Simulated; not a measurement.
Here is an unrelaxed guess for NbP.

```yaml
crystal:
  lattice:
    - [3.63003, 0.00000, 0.00000]
    - [-1.81502, 3.14370, 0.00000]
    - [0.00000, 0.00000, 5.93117]
  atoms:
    - { symbol: Nb, position: [0.00000, 0.00000, 0.00000] }
    - { symbol: Nb, position: [0.00000, 0.00000, 0.50000] }
    - { symbol: P, position: [0.33333, 0.66667, 0.25000] }
    - { symbol: P, position: [0.66667, 0.33333, 0.75000] }
```

These are results of DFT PBE, scalar-relativistic, plane waves, PAW, not measurements. Plane waves to 420 eV, a k mesh through Γ of 6×6×4 on the computed 4-atom cell and Gaussian smearing (0.10 eV); no spin polarisation.

Energies over the elements count from the elements' standard structures at the same level, with no fitted energy shifts. The references include black phosphorus.

Task: Estimate its pressure, forces and energy as it stands.

Result: The pressure is -1.6 GPa (the mean over three directions, positive in compression), the largest force is 0.00 eV/Å (symmetry fixes the atoms), and the energy is −0.80 eV/atom against the elements. The shortest distance is 2.57 Å.

Task: Is it a good guess?

Result: A fair one: relaxing gains about 0.18 eV/atom (the start's value is from the coarse mesh, so the gain is rough) in 9 ionic steps and ends at −0.98 eV/atom on the finer mesh. The symmetry stays P6_3/mmc (No. 194). The volume per atom shrinks by 5.5 %, from 16.9 to 16.0 Å³. The shortest distance goes from 2.57 Å (Nb–P) to 2.55 Å (Nb–P). The ratio c/a of the conventional cell changes by a factor of 1.24. Conventional cell: a = 3.314 Å, c = 6.723 Å. Nb is surrounded by 6 P at 2.55 Å; P is surrounded by 6 Nb at 2.55 Å.

The last run used a 15×15×8 mesh (in the run's order of axes) for its 4-atom cell and Gaussian smearing of 0.10 eV. The reference form of P is held partly by dispersion forces, which this level lacks. The relaxation can't lower the symmetry of the start, and the grade says only how near the guess is to its own end. A later test with randomly moved atoms came back to the same energy, though modes that don't fit the test's cell weren't probed.

Wall time of the runs with 4 atoms in the input, where recorded: PBE single point, 1.7 s; PBE cell relaxation, 94 s. They ran on one thread of Arm Neoverse V1. Launch command: `dft run input.yaml --threads 1 --pin off --max-ram 2048MiB --backend cpu --events-out ev --progress --plain --runs-dir out`. The times give a sense of scale, and aren't a controlled comparison. The hosts were shared, so the times are rough. The program was a development build.
